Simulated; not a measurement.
Theory: DFT PBE, scalar-relativistic, plane waves, PAW. All cells share a 420 eV cutoff and Γ-centred k meshes spaced about 0.3 Å⁻¹ or finer (0.25 for metals, 2π included). Collinear spin where magnetic atoms keep a moment.

These are static total energies at zero pressure.

Two relaxed structures of Cr₄GeS₂:

A. (ferromagnetic moments up to 3.8 μB)

Space group P-3m1 (No. 164). a = 4.938 Å, b = 4.938 Å, c = 5.430 Å, α = 90.00°, β = 90.00°, γ = 120.00°
| atom | site | symmetry | x | y | z |
| --- | --- | --- | --- | --- | --- |
| Cr | 3e | .2/m. | 0.5000 | 0.0000 | 0.0000 |
| Cr | 1b | -3m. | 0.0000 | 0.0000 | 0.5000 |
| Ge | 1a | -3m. | 0.0000 | 0.0000 | 0.0000 |
| S | 2d | 3m. | 0.3333 | 0.6667 | 0.3356 |

B. (ferromagnetic moments up to 1.6 μB)

Space group P4/mmm (No. 123). a = 4.049 Å, b = 4.049 Å, c = 5.687 Å, α = 90.00°, β = 90.00°, γ = 90.00°
```
atom  site  symmetry       x       y       z
  Cr    4i      2mm. 0.0000  0.5000  0.2524
  Ge    1c     4/mmm  0.5000  0.5000  0.0000
   S    1a     4/mmm  0.0000  0.0000  0.0000
   S    1d     4/mmm  0.5000  0.5000  0.5000
```

Task: Which would you expect to be lower, and how large is the difference?

Result: A is lower, by 11 meV/atom. A has space group P-3m1 (No. 164), 16.4 Å³/atom and no gap on its mesh; B has space group P4/mmm (No. 123), 13.3 Å³/atom and no gap. Counting Ge or S atoms around Cr (for each partner element, those within 1.25 times its shortest distance or 1.15 times the sum of covalent radii, where it is the nearest in units of that sum or under 1.3; a plus sign parts groups by distance over the sum of covalent radii; a slash parts the counts of unlike sites), A has Cr 4/2+6 and B has Cr 6. The lower one is the more open, so pressure narrows the difference. Even the lower one lies +0.27 eV/atom against the reference forms of the elements (uncorrected), so neither is stable at this level. Both come from trial cells of a structure search, whose lowest cell (Amm2, 14.6 Å³/atom) lies 249 meV/atom below the lower of the two.

The k mesh leaves some 4 meV/atom of noise in the energy of each metallic cell. No Hubbard U is applied to the 3d shell of Cr. Another magnetic order may lie lower. Cells relaxed within their symmetry can be saddle points. Some candidate types were left out of the draw beforehand, so a known form may be missing.

Timing: 3 of the runs behind this (PBE cell relaxation; inputs of 7 atoms) took 30 s to 11 min of wall time each, on one thread of AMD EPYC 9R45 (Zen 5). Launch command: `dft run input.yaml --threads 1 --pin off --max-ram 2560MiB --backend cpu --events-out ev --progress --plain --runs-dir out`. The hosts were shared, and the program was a development build.
